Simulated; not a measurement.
The calculation used DFT PBE, scalar-relativistic, plane waves, PAW. All cells share a 420 eV cutoff and Γ-centred k meshes spaced about 0.3 Å⁻¹ or finer (0.25 for metals, 2π included). No spin polarisation.

Temperature and zero-point effects are left out.

Two forms of Sb2TeO5 were relaxed alike.

A. Space group Fmm2 (No. 42), orthorhombic, a = 5.488 Å, b = 17.643 Å, c = 6.171 Å. Around Sb lie 3 O at 2.01–2.08 Å; Te has 1 O at 1.85 Å and 2 O at 2.05 Å; around O on a site of symmetry mm2 lies 1 Te at 1.85 Å; O on a site of symmetry m is surrounded by 1 Te at 2.05 Å and 1 Sb at 2.08 Å; O on a site of symmetry 2 has 2 Sb at 2.01 Å.

B. Space group Cmcm (No. 63), orthorhombic, a = 4.200 Å, b = 13.721 Å, c = 12.150 Å. Sb is surrounded by 2 O at 2.02–2.04 Å and 2 O at 2.20 Å; Te has 2 O at 1.94 Å and 2 O at 2.11 Å; around O on a site of symmetry m lie 1 Te at 1.94 Å and 1 Sb at 2.02 Å; O on a second site of symmetry m has 1 Sb at 2.04 Å, 2 Sb at 2.20 Å and 2 O at 2.52 Å; O on a site of symmetry m2m has 2 Te at 2.11 Å.

Question: Which form is favoured at zero pressure, and by what margin per atom?

Answer: B is lower, by 145 meV/atom. A has space group Fmm2 (No. 42), 18.7 Å³/atom and a gap of 0.35 eV on its mesh; B has space group Cmcm (No. 63), 21.9 Å³/atom and a gap of 1.96 eV. Counting O atoms around Sb and Te (those within 1.25 times the shortest such distance or 1.15 times the sum of covalent radii; a plus sign parts nearer from farther groups), A has Sb 3, Te 1+2 and B has Sb 4, Te 4. Both come from trial cells of a structure search.

Weakly bound directions are ill-defined at this level, which has no dispersion term (Fmm2, Cmcm), and this can change margins and order among such cells. These runs have no spin–orbit coupling, which can matter for Sb and Te. Kohn–Sham gaps at this level usually fall short of measured ones. The missing spin–orbit coupling can work the other way here. Small gaps are read on the mesh alone, and bands can cross between its points. Cells relaxed within their symmetry can be saddle points.

Time and hardware: of two of the runs behind this (PBE cell relaxation; inputs of 8 to 16 atoms), the shorter took 2.6 min of wall time and the longer 15 min, on one thread of Intel Xeon 6975P-C (Granite Rapids). Launch command: `dft run input.yaml --threads 1 --pin off --max-ram 2560MiB --backend cpu --events-out ev --progress --plain --runs-dir out`. The hosts were shared with other jobs. The program was a development build.
